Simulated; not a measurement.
**In2PN (ordering on zincblende): the band gap by level of theory**

All numbers come from an electronic-structure code. The calculation is non-magnetic, and the structure need not be a phase that has been made.

An ordered 4-atom cell of In2PN on the zincblende lattice (P-4m2), relaxed with r2SCAN. The symmetry is P-4m2 (No. 115, tetragonal); a = 3.862 Å, c = 5.427 Å in the conventional setting, 20.24 Å³ an atom. N is surrounded by 4 In at 2.24 Å; In is surrounded by 2 N at 2.24 Å and 2 P at 2.50 Å; P is surrounded by 4 In at 2.50 Å.

```cif
data_structure
_symmetry_space_group_name_H-M 'P-4m2'
_symmetry_Int_Tables_number 115
_cell_length_a 3.8622
_cell_length_b 3.8622
_cell_length_c 5.4271
_cell_angle_alpha 90.000
_cell_angle_beta 90.000
_cell_angle_gamma 90.000
_cell_volume 80.95
loop_
_atom_site_label
_atom_site_type_symbol
_atom_site_symmetry_multiplicity
_atom_site_Wyckoff_symbol
_atom_site_fract_x
_atom_site_fract_y
_atom_site_fract_z
_atom_site_occupancy
N1 N 1 a 0.00000 0.00000 0.00000 1
In1 In 2 g 0.00000 0.50000 0.79175 1
P1 P 1 c 0.50000 0.50000 0.50000 1
```

Gaps on the r2SCAN cell, each the least over its mesh and the special points:
```
  level  k mesh             gap (eV)      kind           edges  least direct gap (eV)       rough cost
    PBE   6×6×6  none (overlap 0.01)         –               –                      –  14 core-seconds
PBE+SOC   6×6×6                 0.02  indirect  Γ → Γ–Z (0.10)                   0.03  60 core-seconds
 r2SCAN   6×6×6  none (overlap 0.02)         –               –                      –  19 core-seconds
```
All runs use a smearing of 0.02 eV.
Wave cutoffs: 420 eV, 500 eV (r2SCAN).
Points off the special ones are mesh points or PBE's searched band edges, reused at the other levels.
Costs come from shared machines and give only the order; PBE's includes the band path.

r2SCAN gives no gap: the lowest nominally empty band dips 0.02 eV below the top of the last filled one (its bottom at Γ–Z (0.10 of the way from Γ), the top at Γ), so the cell is a metal or semimetal at this level. PBE+SOC gives an indirect gap of 0.02 eV, from Γ to Γ–Z (0.10 of the way from Γ); the least direct gap is 0.03 eV at Γ–Z (0.10 of the way from Γ). (This is within a few times the smearing of 0.02 eV, so the filling near the edges can be smeared.) Least and direct gap differ so little that the kind isn't settled. With so small a gap spin-orbit coupling can invert the bands, which the size of the gap doesn't show: the edges may have crossed and parted again.

Direct and least gap lie within 0.04 eV at some levels, so the kind of gap isn't settled.

Only the levels marked +SOC include spin-orbit coupling.
